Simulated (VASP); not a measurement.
# Ga3Sb (P1) in VASP: further runs

The runs below take Ga3Sb through equation of state, with PBE.

Program: VASP 6.6.1. These are calculated values, not measurements. Logs are shortened: lines on timing, memory, paths and dates and some standing lists are left out, and cuts for length are marked.

**1. The structure**

The typed cell holds 8 atoms: a = 4.067 Å, b = 5.069 Å, c = 8.621 Å, α = 90.89°, β = 91.63°, γ = 93.30°.

The cell was built by a generator and needn't be a form met in nature.

**2. Equation of state, PBE, 22.16 Å³/atom**

File INCAR:

```
  PREC = Accurate
  ENCUT = 520
  EDIFF = 1E-6
  ISMEAR = 0
  SIGMA = 0.1
  LREAL = False
  LASPH = True
  NELM = 100
  ALGO = Normal
  ISIF = 4
  LWAVE = False
  LCHARG = False
  GGA = PE
  IBRION = 2
  NSW = 30
  EDIFFG = -0.02
  KPAR = 8
```

File KPOINTS:

```
regular mesh
0
Gamma
  8 6 4
```

File POSCAR:

```
Ga3Sb
1.0
    4.0665790000      0.0000000000      0.0000000000
   -0.2914360000      5.0602630000      0.0000000000
   -0.2450110000     -0.1486870000      8.6166280000
Ga Sb
6 2
Direct
    0.0212400000      0.5102420000      0.2541380000
    0.0235190000      0.5118890000      0.7530760000
    0.4988770000      0.4855990000      0.0067220000
    0.5001400000      0.4861140000      0.5057890000
    0.0000490000      0.9116550000      0.0025900000
    0.0007100000      0.9141410000      0.5029940000
    0.5104840000      0.0573090000      0.2527900000
    0.5123140000      0.0602690000      0.7532670000
```

Potentials or basis: VASP PAW PBE potentials, release 64 (Ga_d, Sb).

Started as:

```console
> cat potpaw_PBE.64/Ga_d/POTCAR potpaw_PBE.64/Sb/POTCAR > POTCAR
> mpirun -np 8 vasp_std > vasp.out
```

OUTCAR:

```text
PREC = Accurate
   ENCUT = 520
   EDIFF = 1E-6
   ISMEAR = 0
   LREAL = False
   LASPH = True
   NELM = 100
   ISIF = 4
   GGA = PE
   IBRION = 2
   NSW = 30
   EDIFFG = -0.02

 ion  position               nearest neighbor table
   1  0.021  0.510  0.254-   4 2.88   7 3.01   7 3.12   7 3.32
   2  0.024  0.512  0.753-   3 2.89   8 3.00   8 3.12   8 3.32
   3  0.499  0.486  0.007-   5 2.88   2 2.89   8 3.05   7 3.06
   4  0.500  0.486  0.506-   1 2.88   6 2.89   7 3.06   8 3.06
   5  0.000  0.912  0.003-   3 2.88   7 3.00   8 3.02   7 3.09   8 3.11
   6  0.001  0.914  0.503-   4 2.89   8 3.01   7 3.02   8 3.08   7 3.10
   7  0.510  0.057  0.253-   5 3.00   1 3.01   6 3.02   4 3.06   3 3.06   5 3.09   6 3.10   1 3.12
                             1 3.32
   8  0.512  0.060  0.753-   2 3.00   6 3.01   5 3.02   3 3.05   4 3.06   6 3.08   5 3.11   2 3.12
                             2 3.32

  LATTYP: Found a triclinic cell.
 ALAT       =     4.0665790000
 B/A-ratio  =     1.6422194328
 C/A-ratio  =     2.1200603614
 COS(alpha) =     0.0054774374
 COS(beta)  =     0.0284189575
 COS(gamma) =     0.6525718267

  Lattice vectors:

 A1 = (   4.0665790000,   0.0000000000,   0.0000000000)
 A2 = (   4.3580150000,  -5.0602630000,   0.0000000000)
 A3 = (   0.2450110000,   0.1486870000,  -8.6166280000)

Analysis of symmetry for initial positions (statically):
=====================================================================
 Subroutine PRICEL returns:
 Original cell was already a primitive cell.

 Routine SETGRP: Setting up the symmetry group for a
 triclinic supercell.

 Subroutine GETGRP returns: Found  1 space group operations
 (whereof  1 operations were pure point group operations)
 out of a pool of  2 trial point group operations.

The static configuration has the point symmetry C_1 .

Analysis of symmetry for dynamics (positions and initial velocities):
=====================================================================
 Subroutine PRICEL returns:
 Original cell was already a primitive cell.

 Routine SETGRP: Setting up the symmetry group for a
 triclinic supercell.

 Subroutine GETGRP returns: Found  1 space group operations
 (whereof  1 operations were pure point group operations)
 out of a pool of  2 trial point group operations.

The dynamic configuration has the point symmetry C_1 .

 Subroutine INISYM returns: Found  1 space group operations
 (whereof  1 operations are pure point group operations),
 and found     1 'primitive' translations

----------------------------------------------------------------------------------------

                                     Primitive cell

  volume of cell :     177.3126

  direct lattice vectors                    reciprocal lattice vectors
     4.066579000  0.000000000  0.000000000     0.245906940  0.014162532  0.007236670
    -0.291436000  5.060263000  0.000000000     0.000000000  0.197618187  0.003410064
    -0.245011000 -0.148687000  8.616628000     0.000000000  0.000000000  0.116054679

  length of vectors
     4.066579000  5.068648397  8.621392945     0.246420718  0.197647607  0.116054679

  position of ions in fractional coordinates (direct lattice)
     0.021240000  0.510242000  0.254138000
     0.023519000  0.511889000  0.753076000
     0.498877000  0.485599000  0.006722000
     0.500140000  0.486114000  0.505789000
     0.000049000  0.911655000  0.002590000
     0.000710000  0.914141000  0.502994000
     0.510484000  0.057309000  0.252790000
     0.512314000  0.060269000  0.753267000

  ion indices of the primitive-cell ions
   primitive index   ion index
                 1           1
                 2           2
                 3           3
                 4           4
                 5           5
                 6           6
                 7           7
                 8           8

----------------------------------------------------------------------------------------

 KPOINTS: regular mesh

Automatic generation of k-mesh.
 Grid dimensions read from file:
 generate k-points for:    8    6    4

 Generating k-lattice:

  Cartesian coordinates                     Fractional coordinates (reciprocal lattice)
     0.030738368  0.001770316  0.000904584     0.125000000  0.000000000 -0.000000000
     0.000000000  0.032936365  0.000568344     0.000000000  0.166666667  0.000000000
     0.000000000  0.000000000  0.029013670     0.000000000  0.000000000  0.250000000

  Length of vectors
     0.030802590  0.032941268  0.029013670

  Shift w.r.t. Gamma in fractional coordinates (k-lattice)
     0.000000000  0.000000000  0.000000000

 Subroutine IBZKPT returns following result:
 ===========================================

 Found    100 irreducible k-points:

 Following reciprocal coordinates:
            Coordinates               Weight
  0.000000  0.000000  0.000000      1.000000
  0.125000 -0.000000 -0.000000      2.000000
  0.250000 -0.000000 -0.000000      2.000000
  0.375000  0.000000 -0.000000      2.000000
  0.500000 -0.000000 -0.000000      1.000000
  0.000000  0.166667  0.000000      2.000000
[... 16 lines left out ...]
  0.125000  0.500000  0.000000      2.000000
  0.250000  0.500000 -0.000000      2.000000
 [... further k-points ...]
   k-points           NKPTS =    100   k-points in BZ     NKDIM =    100   number of bands    NBANDS=     52
   number of dos      NEDOS =    301   number of ions     NIONS =      8
   total plane-waves  NPLWV =  76800
   dimension x,y,z NGX =    30 NGY =   40 NGZ =   64
   dimension x,y,z NGXF=    60 NGYF=   80 NGZF=  128
   ions per type =               6   2
   NGX,Y,Z   is equivalent  to a cutoff of  12.26, 13.12, 12.34 a.u.
   NGXF,Y,Z  is equivalent  to a cutoff of  24.53, 26.24, 24.68 a.u.
 SYSTEM =  unknown system
   PREC   = accura    normal or accurate (medium, high low for compatibility)
   ISTART =      0    job   : 0-new  1-cont  2-samecut
   ICHARG =      2    charge: 1-file 2-atom 10-const
   ISPIN  =      1    spin polarized calculation?
   LNONCOLLINEAR =      F non collinear calculations
   LSORBIT =      F    spin-orbit coupling
   LASPH  =      T    aspherical Exc in radial PAW
   ENCUT  =  520.0 eV  38.22 Ry    6.18 a.u.   7.56  9.42 16.03*2*pi/ulx,y,z
   NELM   =    100;   NELMIN=  2; NELMDL= -5     # of ELM steps
   EDIFF  = 0.1E-05   stopping-criterion for ELM
   LREAL  =      F    real-space projection
   EDIFFG = -.2E-01   stopping-criterion for IOM
   NSW    =     30    number of steps for IOM
   IBRION =      2    ionic relax: 0-MD 1-quasi-New 2-CG
   NFREE  =      1    steps in history (QN), initial steepest desc. (CG)
   ISIF   =      4    stress and relaxation
   ISYM   =      2    0-nonsym 1-usesym 2-fastsym
   POTIM  = 0.5000    time-step for ionic-motion
   TEBEG  =    0.0;   TEEND  =   0.0 temperature during run
   PSTRESS=    0.0 pullay stress
   NELECT =      88.0000    total number of electrons
   NUPDOWN=      -1.0000    fix difference up-down
   EMIN   =  10.00;   EMAX   =-10.00  energy-range for DOS
   EFERMI =   0.00;   METHOD = LEGACY
   ISMEAR =     0;   SIGMA  =   0.10  broadening in eV -4-tet -1-fermi 0-gaus
   EFERMI_NEDOS =   21; number of points for ismear=-14 and -15
   IALGO  =     38    algorithm
   IMIX   =      4    mixing-type and parameters
     AMIX     =   0.40;   BMIX     =  1.00
     AMIX_MAG =   1.60;   BMIX_MAG =  1.00
  volume/ion in A,a.u.               =      22.16       149.57
  Fermi-wavevector in a.u.,A,eV,Ry     =   1.296152  2.449372 22.857914  1.680009
  Thomas-Fermi vector in A             =   2.427626
   LORBIT       =      0    0 simple, 1 ext, 2 COOP (PROOUT), +10 PAW based schemes
   GGA     = PE    functional components
   LHFCALC =     F    Hartree Fock is set to
   AEXX    =    0.0000 exact exchange contribution
   IVDW    =     0    specifies the selected vdW correction
   LEPSILON=     F    determine dielectric tensor
   LRPA    =     F    only Hartree local field effects (RPA)
 conjugate gradient relaxation of ions
 non-spin polarized calculation
 Gauss-broadening in eV      SIGMA  =   0.10
  energy-cutoff  :      520.00
  volume of cell :      177.31
 maximum number of plane-waves:      4801
   NGX = 15   NGY = 19   NGZ = 33

--------------------------------------- Ionic step        1  -------------------------------------------

 number of electron      88.0000032 magnetization

 Free energy of the ion-electron system (eV)
  ---------------------------------------------------
  ext. energy  EPLUGINS =         0.00000000
  ---------------------------------------------------
  free energy    TOTEN  =       -25.19612437 eV

  energy without entropy =      -25.17670647  energy(sigma->0) =      -25.18641542

------------------------ aborting loop because EDIFF is reached ----------------------------------------

  FORCE on cell =-STRESS in cart. coord.  units (eV):
  Direction    XX          YY          ZZ          XY          YZ          ZX
  --------------------------------------------------------------------------------------
  -------------------------------------------------------------------------------------
  Total        0.5890247      0.2078651     -0.2923923      0.1770336      0.1520933      0.3711274
  in kB        5.3223622      1.8782459     -2.6420242      1.5996563      1.3742983      3.3534663
  external PRESSURE =       1.5195279 kB  Pullay stress =       0.0000000 kB
[... 107 lines left out ...]
  FREE ENERGIE OF THE ION-ELECTRON SYSTEM (eV)
  ---------------------------------------------------
  free  energy   TOTEN  =       -25.2120137990 eV

  energy  without entropy=      -25.1945166970  energy(sigma->0) =      -25.20326525

[... ionic steps 4 to 24 ...]

--------------------------------------- Ionic step       25  -------------------------------------------

 number of electron      87.9999916 magnetization

------------------------ aborting loop because EDIFF is reached ----------------------------------------

  FORCE on cell =-STRESS in cart. coord.  units (eV):
  Direction    XX          YY          ZZ          XY          YZ          ZX
  --------------------------------------------------------------------------------------
  -------------------------------------------------------------------------------------
  Total       -0.0921724     -0.0415810     -0.0899936     -0.0373875     -0.0023970      0.0090476
  in kB       -0.8328597     -0.3757209     -0.8131721     -0.3378297     -0.0216591      0.0817528
  external PRESSURE =      -0.6739176 kB  Pullay stress =       0.0000000 kB
[... 69 lines left out ...]
  energy  without entropy=      -25.2491597432  energy(sigma->0) =      -25.25610596

--------------------------------------- Ionic step       27  -------------------------------------------

 number of electron      87.9999917 magnetization

 Free energy of the ion-electron system (eV)
  ---------------------------------------------------
  ext. energy  EPLUGINS =         0.00000000
  ---------------------------------------------------
  free energy    TOTEN  =       -25.26304977 eV

  energy without entropy =      -25.24914151  energy(sigma->0) =      -25.25609564

 E-fermi :   5.9186     XC(G=0): -10.4551

 val. band max:        5.9146435895   @ k =  -0.2500   0.1667   0.5000
 cond. band min:       5.9190475891   @ k =   0.2500   0.5000  -0.0000
 fundamental gap:      0.0044039996
 Fermi energy:         5.9186468941

 k-point     1 :       0.0000    0.0000    0.0000
  band No.  band energies     occupation
      1      -9.0639      2.00000
      2      -9.0547      2.00000
      3      -9.0386      2.00000
      4      -9.0380      2.00000
      5      -9.0229      2.00000
      6      -8.9940      2.00000
[... 1309 lines left out ...]
     51      10.0203      0.00000
     52      10.1460      0.00000

 [... further k-points ...]

------------------------ aborting loop because EDIFF is reached ----------------------------------------

  FORCE on cell =-STRESS in cart. coord.  units (eV):
  Direction    XX          YY          ZZ          XY          YZ          ZX
  --------------------------------------------------------------------------------------
  -------------------------------------------------------------------------------------
  Total       -0.0841294     -0.0328207     -0.0803766     -0.0345520     -0.0018003      0.0096732
  in kB       -0.7601841     -0.2965643     -0.7262745     -0.3122078     -0.0162672      0.0874062
  external PRESSURE =      -0.5943410 kB  Pullay stress =       0.0000000 kB
[... 23 lines left out ...]
  FREE ENERGIE OF THE ION-ELECTRON SYSTEM (eV)
  ---------------------------------------------------
  free  energy   TOTEN  =       -25.2630497683 eV

  energy  without entropy=      -25.2491415055  energy(sigma->0) =      -25.25609564

 reached required accuracy - stopping structural energy minimisation
```

It took 27 min on 8 MPI ranks of Intel Xeon 6975P-C (Granite Rapids), shared host; peak memory 0.8 GiB.

What came out:

| Item | Value |
| --- | --- |
| Free energy | -25.2630 eV |
| Pressure | -0.1 GPa |
| Largest force | 0.019 eV/Å |
| Band gap on the k mesh | none (metal or under the smearing width) |

**3. Equation of state, PBE, 21.50 Å³/atom (volume scaled by 0.97)**

INCAR is that of step 2.

KPOINTS is that of step 2.

Changes to POSCAR since step 2:

```diff
@@ -2,5 +2,5 @@
 1.0
-    4.0665790000      0.0000000000      0.0000000000
-   -0.2914360000      5.0602630000      0.0000000000
-   -0.2450110000     -0.1486870000      8.6166280000
+    4.0254996359      0.0000000000      0.0000000000
+   -0.2884920007      5.0091457375      0.0000000000
+   -0.2425359722     -0.1471850084      8.5295854025
 Ga Sb
```

Potentials or basis: VASP PAW PBE potentials, release 64 (Ga_d, Sb).

Started as:

```console
> cat potpaw_PBE.64/Ga_d/POTCAR potpaw_PBE.64/Sb/POTCAR > POTCAR
> mpirun -np 8 vasp_std > vasp.out
```

Wall time 7.6 min (8 MPI ranks of Intel Xeon 6975P-C (Granite Rapids), shared host); peak memory 0.78 GiB.

The run converged. Its results:

* Free energy: -25.1853 eV
* Pressure: 1.7 GPa
* Largest force: 0.018 eV/Å
* Band gap on the k mesh: none (metal or under the smearing width)

**4. Equation of state, PBE, 22.83 Å³/atom (volume scaled by 1.03)**

INCAR is that of step 3.

KPOINTS is that of step 3.

Changes to POSCAR since step 3:

```diff
@@ -2,5 +2,5 @@
 1.0
-    4.0254996359      0.0000000000      0.0000000000
-   -0.2884920007      5.0091457375      0.0000000000
-   -0.2425359722     -0.1471850084      8.5295854025
+    4.1068447771      0.0000000000      0.0000000000
+   -0.2943216926      5.1103678724      0.0000000000
+   -0.2474370093     -0.1501592443      8.7019466972
 Ga Sb
```

Started as:

```console
> cat potpaw_PBE.64/Ga_d/POTCAR potpaw_PBE.64/Sb/POTCAR > POTCAR
> mpirun -np 8 vasp_std > vasp.out
```

Wall time 20 min (8 MPI ranks of Intel Xeon 6975P-C (Granite Rapids), shared host); peak memory 0.82 GiB.

Results (log left out):

```yaml
Free_energy: -25.2376 eV
Pressure: -1.1 GPa
Largest_force: 0.017 eV/Å
Band_gap_on_the_k_mesh: none (metal or under the smearing width)
```

**5. Equation of state, PBE, 20.83 Å³/atom (volume scaled by 0.94)**

INCAR is that of step 4.

KPOINTS is that of step 4.

Changes to POSCAR since step 4:

```diff
@@ -2,5 +2,5 @@
 1.0
-    4.1068447771      0.0000000000      0.0000000000
-   -0.2943216926      5.1103678724      0.0000000000
-   -0.2474370093     -0.1501592443      8.7019466972
+    3.9835642984      0.0000000000      0.0000000000
+   -0.2854866572      4.9569633412      0.0000000000
+   -0.2400093721     -0.1456517197      8.4407290928
 Ga Sb
```

Started as:

```console
> cat potpaw_PBE.64/Ga_d/POTCAR potpaw_PBE.64/Sb/POTCAR > POTCAR
> mpirun -np 8 vasp_std > vasp.out
```

Wall time 15 min (8 MPI ranks of Intel Xeon 6975P-C (Granite Rapids), shared host); peak memory 0.77 GiB.

Results (log left out):

| Item | Value |
| --- | --- |
| Free energy | -25.1240 eV |
| Pressure | 3.2 GPa |
| Largest force | 0.019 eV/Å |
| Band gap on the k mesh | none (metal or under the smearing width) |

**6. Equation of state, PBE, 23.49 Å³/atom (volume scaled by 1.06)**

INCAR is that of step 5.

KPOINTS is that of step 5.

Changes to POSCAR since step 5:

```diff
@@ -2,5 +2,5 @@
 1.0
-    3.9835642984      0.0000000000      0.0000000000
-   -0.2854866572      4.9569633412      0.0000000000
-   -0.2400093721     -0.1456517197      8.4407290928
+    4.1463360918      0.0000000000      0.0000000000
+   -0.2971518825      5.1595090396      0.0000000000
+   -0.2498163572     -0.1516031717      8.7856243948
 Ga Sb
```

Potentials or basis: VASP PAW PBE potentials, release 64 (Ga_d, Sb).

Started as:

```console
> cat potpaw_PBE.64/Ga_d/POTCAR potpaw_PBE.64/Sb/POTCAR > POTCAR
> mpirun -np 8 vasp_std > vasp.out
```

Wall time 21 min (8 MPI ranks of Intel Xeon 6975P-C (Granite Rapids), shared host); peak memory 0.86 GiB.

It converged, with:

- Free energy: -25.1824 eV
- Pressure: -2.1 GPa
- Largest force: 0.018 eV/Å
- Band gap on the k mesh: none (metal or under the smearing width)
